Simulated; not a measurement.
## Notes on K2Be2PbOF8

```
CELL_PARAMETERS angstrom
5.50591 0.01035 -0.00920
-2.74400 4.67992 0.06116
-2.76149 1.63833 6.94706
ATOMIC_POSITIONS crystal
Be 0.40560 0.58107 0.24057
Be 0.59674 0.36868 0.79038
K 0.18748 0.79048 0.61353
K 0.80253 0.21531 0.37202
F 0.31655 0.64018 0.97903
F 0.61794 0.29477 0.01807
Pb 0.99137 0.00486 0.00893
F 0.24857 0.74769 0.29653
F 0.28807 0.21999 0.29496
F 0.72303 0.67517 0.30390
F 0.70108 0.28420 0.69326
F 0.24005 0.24891 0.70683
F 0.74047 0.72744 0.70962
O 0.00278 0.42854 0.97505
```

The numbers come from plane-wave PAW DFT: a composed functional ({exchange: slater, correlation: lda}), no spin polarisation, 420 eV, 4×4×3 (shifted by 0.5, 0.5, 0.5 steps) k points, fermi-dirac occupations (width 0.1 eV). Nothing was relaxed.

**Question.** Metal or insulator? Give the gap.

**Answer.** The gap on the k mesh is 1.82 eV; the mesh may miss the band edges, so the true gap of this level can be smaller.

**Question.** Which element gives electrons and which takes them?

**Answer.** Bader charges in e: K +0.88, Be +1.75, Pb +1.51, O -0.43, F -0.87 to -0.45. In the mean Be gives up most and F takes most.

**Question.** What does the stress say?

**Answer.** The pressure is -0.7 GPa (compression positive), so with the atoms held at these fractions the cell would first shrink; the forces are large, so a full relaxation may end otherwise. The principal stresses -3.3, -0.2, 1.4 GPa differ, so its shape would change too.

**Question.** Which orbitals make up the band edges?

**Answer.** Within 0.7 eV of the edges, the states project mainly on O p (57 %) and F p (32 %) below the gap and on O p (52 %) and F p (32 %) above it.

**Question.** Which atom feels the largest force, and which way?

**Answer.** The largest is on Be2: 3.97 eV/Å, components (-3.06, 2.52, 0.16). It makes 150° with the line to a nearest neighbour, F11 at 1.39 Å, pointing away from it.

Origin: a cell with a point defect, so it need not be a known compound. Caveats: an odd or shifted mesh can miss the band edges, so this level's true gap may be smaller; no spin-orbit coupling, which can shift this gap by tenths of an eV; atoms or cell far from equilibrium.

Timing: the run behind this (14 atoms in its input) took 2.6 min on one thread (processor not recorded). The program was a development build.
